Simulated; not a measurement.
Computed with DFT PBE, scalar-relativistic, plane waves, PAW. Cutoff 420 eV, Γ-centred meshes of about 0.25 Å⁻¹ or finer for metals and 0.3 Å⁻¹ for insulators (2π included), Gaussian smearing. No spin polarisation.

Temperature and zero-point effects are left out.

Two relaxed structures of Ga₂S:

A.

```cif
data_structure
_symmetry_space_group_name_H-M 'C222'
_symmetry_Int_Tables_number 21
_cell_length_a 4.3887
_cell_length_b 6.0262
_cell_length_c 4.7621
_cell_angle_alpha 90.000
_cell_angle_beta 90.000
_cell_angle_gamma 90.000
_cell_volume 125.94
loop_
_atom_site_label
_atom_site_type_symbol
_atom_site_symmetry_multiplicity
_atom_site_Wyckoff_symbol
_atom_site_fract_x
_atom_site_fract_y
_atom_site_fract_z
_atom_site_occupancy
Ga1 Ga 4 k 0.25000 0.25000 0.35222 1
S1 S 2 a 0.00000 0.00000 0.00000 1
```

B.

```cif
data_structure
_symmetry_space_group_name_H-M 'P-3m1'
_symmetry_Int_Tables_number 164
_cell_length_a 3.7473
_cell_length_b 3.7473
_cell_length_c 4.9551
_cell_angle_alpha 90.000
_cell_angle_beta 90.000
_cell_angle_gamma 120.000
_cell_volume 60.26
loop_
_atom_site_label
_atom_site_type_symbol
_atom_site_symmetry_multiplicity
_atom_site_Wyckoff_symbol
_atom_site_fract_x
_atom_site_fract_y
_atom_site_fract_z
_atom_site_occupancy
Ga1 Ga 2 d 0.66667 0.33333 0.68736 1
S1 S 1 a 0.00000 0.00000 0.00000 1
```

**Question.** Which form is favoured at zero pressure, and by what margin per atom?

**Answer.** A is lower, by 8 meV/atom. A has space group C222 (No. 21), 21.0 Å³/atom and no gap on its mesh; B has the anti-cadmium iodide type, space group P-3m1 (No. 164), 20.1 Å³/atom and no gap. Counting S atoms around Ga (those within 1.25 times the shortest such distance or 1.15 times the sum of covalent radii, 1.27 where that leaves under three), A has Ga 2 and B has Ga 3. The lower one is the more open, so pressure narrows the difference. Both come from trial cells of a structure search, whose lowest cell (Cmme, 23.8 Å³/atom) lies 67 meV/atom below the lower of the two.

For metals, differences of a few meV/atom aren't resolved. With atoms moved at random, A and B came back. Some types were kept out of the candidates beforehand, so the set may lack a known form.

Time and hardware: 3 of the runs behind this (PBE cell relaxation; inputs of 3 to 6 atoms) took 51 s to 2 min of wall time each, on one thread of Intel Xeon 6975P-C (Granite Rapids). Launch command: `dft run input.yaml --threads 1 --pin off --max-ram 2560MiB --backend cpu --events-out ev --progress --plain --runs-dir out`. The hosts were shared, so the times are rough. The program was a development build.
